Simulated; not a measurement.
## Structure optimisation: scandium, diamond

All numbers below come from an electronic-structure code, DFT, r2SCAN, plane waves (500 eV) with PAW, scalar-relativistic. The PAW files were generated under PBE, with cores re-solved for the functional.

k-point mesh 9×9×9, Fermi-Dirac smearing 0.05 eV, starting moments 1.00 ×2 μB. Cell and atoms relax.

Starting structure:

```yaml
crystal:
  lattice:
    - [0.0, 3.2317434665, 3.2317434665]
    - [3.2317434665, 0.0, 3.2317434665]
    - [3.2317434665, 3.2317434665, 0.0]
  atoms:
    - { symbol: Sc, position: [0.125, 0.125, 0.125], spin: 1.0 }
    - { symbol: Sc, position: [0.875, 0.875, 0.875], spin: 1.0 }
hamiltonian:
  xc: r2scan
  pseudopotentials:
    kind: paw
    paw:
      Sc: "pseudopotentials/Sc.paw"
basis:
  ecutwfc: 500
  fft_grid_basis: typed
kpoints:
  mp_grid: { grid: [9, 9, 9], shift: [0, 0, 0] }
magnetization:
  spin_polarized: true
scf:
  occupations: { method: fermi_dirac, width: 0.05 }
relax:
  max_steps: 60
  f_tol: 0.01
  cell: {}
```

The pressure at the start is 3.5 GPa. By how much does the volume change?

From 33.75 to 43.57 Å³ per atom, 29.1 %. The final cell has a = 7.038 Å.

How much energy does the relaxation gain?

90.8 meV per atom.

Path of the relaxation (the plane waves are chosen anew near the end, which can shift the energy a little):

```csv
step,E − E(final) (meV/atom),V (Å³/atom),P (GPa),max force (eV/Å)
0,90.81,33.753,3.51,0.000
1,24.92,38.123,1.52,0.000
2,4.00,42.276,0.28,0.000
3,3.17,43.346,0.03,0.000
4,0.04,43.346,0.06,0.000
5,0.05,43.573,0.00,0.000
6,0.00,43.573,0.00,0.000
```

Which magnetic state does it end in?

ferromagnetic, net 1.83 μB per atom; moments 1.22 ×2 μB.

Time and hardware: a run of the r2SCAN relaxation behind this (2 atoms in its input) took 51 s (wall time) on 2 threads of Arm Neoverse V2, with a peak memory of 0.71 GiB. Command: `dft run input.yaml --threads 2 --pin off --max-ram 6144MiB --backend cpu --events-out ev --progress --plain --runs-dir out`. The host was shared, and the program was a development build.
